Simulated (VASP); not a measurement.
# Ce, density of states: which settings are enough?

Ce, Fm-3m (no. 225), 1 atom in the cell. PBE; PAW potentials Ce (PBE set). VASP 6.6.1.

Wanted: density of states by 0.5 eV bins within 20 %; centre of the states within 12 eV below the valence top within 0.1 eV; states at the Fermi level within 20 %.

What the run is for: density of states.

Caution: the series after EDIFF ran at its loose choice, so their scatter is partly unfinished convergence.

Centre of the states within 12 eV below the valence top: counted from the Fermi level.

POSCAR:
```
Ce
1.0
    0.0000000000      2.5806000000      2.5806000000
    2.5806000000      0.0000000000      2.5806000000
    2.5806000000      2.5806000000      0.0000000000
Ce
1
Direct
    0.0000000000      0.0000000000      0.0000000000
```

The series start from Plane-wave cutoff (eV): 320; k-point mesh: 12 × 12 × 12; Energy points (NEDOS): 2001; Occupations for the DOS: ISMEAR=-5; Electronic threshold (eV): 1e-6; Precision mode (PREC): Accurate. Each series keeps the choices made before it, and each single choice may use up half of a tolerance. Times cover all steps of a run.

## Plane-wave cutoff (eV)

| Plane-wave cutoff (eV) | Density of states by 0.5 eV bins, largest deviation against the largest value | Centre of the states within 12 eV below the valence top (eV) | States at the Fermi level (states/eV/atom) |
|---|---|---|---|
| 220 | 5.5 % | -0.77 | 4.035 |
| 280 | 0.34 % | -0.76 | 4.144 |
| 320 | 0.41 % | -0.76 | 4.136 |
| 360 | 0.39 % | -0.76 | 4.137 |
| 440 | 0.11 % | -0.76 | 4.147 |
| 550 (reference) | 0 % | -0.76 | 4.156 |

Chosen: 220, the loosest value from which every tighter one stays within half of the tolerance.

## k-point mesh

| k-point mesh | Density of states by 0.5 eV bins, largest deviation against the largest value | Centre of the states within 12 eV below the valence top (eV) | States at the Fermi level (states/eV/atom) |
|---|---|---|---|
| 5 × 5 × 5 | 19 % | -0.73 | 1.944 |
| 7 × 7 × 7 | 9.2 % | -0.77 | 3.091 |
| 8 × 8 × 8 | 8.1 % | -0.75 | 3.505 |
| 10 × 10 × 10 | 12 % | -0.75 | 3.384 |
| 12 × 12 × 12 | 5.8 % | -0.77 | 4.035 |
| 15 × 15 × 15 | 6.3 % | -0.76 | 3.868 |
| 18 × 18 × 18 | 6.4 % | -0.76 | 4.088 |
| 22 × 22 × 22 | 2.8 % | -0.76 | 4.149 |
| 27 × 27 × 27 (reference) | 0 % | -0.76 | 4.161 |

Chosen: 12 × 12 × 12.

## Energy points (NEDOS)

| Energy points (NEDOS) | Density of states by 0.5 eV bins, largest deviation against the largest value | Centre of the states within 12 eV below the valence top (eV) | States at the Fermi level (states/eV/atom) |
|---|---|---|---|
| 301 | 37 % | -0.82 | 4.612 |
| 501 | 20 % | -0.79 | 3.983 |
| 1001 | 9.7 % | -0.77 | 3.98 |
| 2001 | 2.2 % | -0.77 | 4.035 |
| 4001 (reference) | 0 % | -0.76 | 4.07 |

Chosen: 1001.

## Occupations for the DOS

| Occupations for the DOS | Density of states by 0.5 eV bins, largest deviation against the largest value | Centre of the states within 12 eV below the valence top (eV) | States at the Fermi level (states/eV/atom) | Time (s) |
|---|---|---|---|---|
| ISMEAR=-5 | 0 % | -0.77 | 3.98 | 74 |
| ISMEAR=-4 | 0 % | -0.77 | 3.98 | 79 |
| ISMEAR=0 SIGMA=0.05 | 13 % | -0.77 | 5.004 | 71 |
| ISMEAR=0 SIGMA=0.1 | 16 % | -0.78 | 4.565 | 74 |
| ISMEAR=-15 SIGMA=0.025 | 1.6 % | -0.77 | 3.98 | 68 |
| ISMEAR=1 SIGMA=0.1 | 13 % | -0.77 | 4.912 | 66 |

Chosen: ISMEAR=-5; no other choice that stays within half of the tolerance saves 30 % of the time.

## Electronic threshold (eV)

| Electronic threshold (eV) | Density of states by 0.5 eV bins, largest deviation against the largest value | Centre of the states within 12 eV below the valence top (eV) | States at the Fermi level (states/eV/atom) | Time (s) |
|---|---|---|---|---|
| 0.001 | 4.3 % | -0.77 | 4.004 | 59 |
| 0.0001 | 1.3 % | -0.77 | 4.006 | 64 |
| 1e-5 | 2.3 % | -0.77 | 4.011 | 71 |
| 1e-6 (reference) | 0 % | -0.77 | 3.98 | 74 |

Chosen: 0.001.

## Precision mode (PREC)

| Precision mode (PREC) | Density of states by 0.5 eV bins, largest deviation against the largest value | Centre of the states within 12 eV below the valence top (eV) | States at the Fermi level (states/eV/atom) | Time (s) |
|---|---|---|---|---|
| Normal | 0.36 % | -0.77 | 4.004 | 38 |
| Accurate (reference) | 0 % | -0.77 | 4.004 | 59 |

Chosen: Normal.

## All choices together

| Input | Density of states by 0.5 eV bins, largest deviation against the largest value | Centre of the states within 12 eV below the valence top (eV) | States at the Fermi level (states/eV/atom) |
|---|---|---|---|
| the program's defaults in the DOS step but for cutoff and precision (naive) | 37 % | -0.75 | 4.73 |
| chosen settings | 8.1 % | -0.77 | 4.004 |
| reference settings throughout | 0 % | -0.76 | 4.185 |

The tolerance is met.

## The input

INCAR.step1:
```
GGA      = PE             # functional
ISPIN    = 2              # spin polarisation
MAGMOM   = 1              # initial moments
LORBIT   = 11             # projections on sites
ISMEAR   = 1              # smearing method
SIGMA    = 0.1            # smearing width, eV
LWAVE    = False          # write WAVECAR
LCHARG   = True           # write CHGCAR
NBANDS   = 26             # bands
PREC     = Normal         # precision mode
LASPH    = True           # aspherical terms in the spheres
LREAL    = False          # projectors in reciprocal space
ALGO     = Normal         # electronic algorithm
EDIFF    = 0.001          # SCF threshold, eV
NELM     = 200            # most SCF steps
GGA_COMPAT= False        
ENCUT    = 220            # plane-wave cutoff, eV
LMAXMIX  = 6              # l up to which the mixer works
```

INCAR.step2, as INCAR.step1 but for:
```
- ISMEAR = 1
- SIGMA = 0.1
- LCHARG = True
+ ISMEAR = -5
+ LCHARG = False
+ NEDOS = 1001
+ EMIN = -10.2079
+ EMAX = 14.7921
+ ICHARG = 11
```

KPOINTS.step1:
```
k-points
0
Gamma
  10 10 10
```

KPOINTS.step2:
```
Automatic mesh
0
Gamma
  12 12 12
  0 0 0
```

Commands (each step's output is kept before the next begins):
```
cat potpaw_PBE.64/Ce/POTCAR > POTCAR
cp INCAR.step1 INCAR
cp KPOINTS.step1 KPOINTS
mpirun -np 1 vasp_std > vasp.out
cp INCAR.step2 INCAR
cp KPOINTS.step2 KPOINTS
mpirun -np 1 vasp_std > vasp.out
```

The chosen input took VASP 6.6.1 38 s on 1 core (AMD EPYC 7R43 (Zen 3)), a shared host.

## An input that fails: tetrahedra on too few k points

VASP's message: IBZKPT: tetrahedron method fails for NKPT<4. NKPT = 1.

k mesh: 12 × 12 × 12 becomes 1 × 1 × 1.

Changes against the starting input:
```
(step 2)
- NELM = 200
+ NELM = 59
```
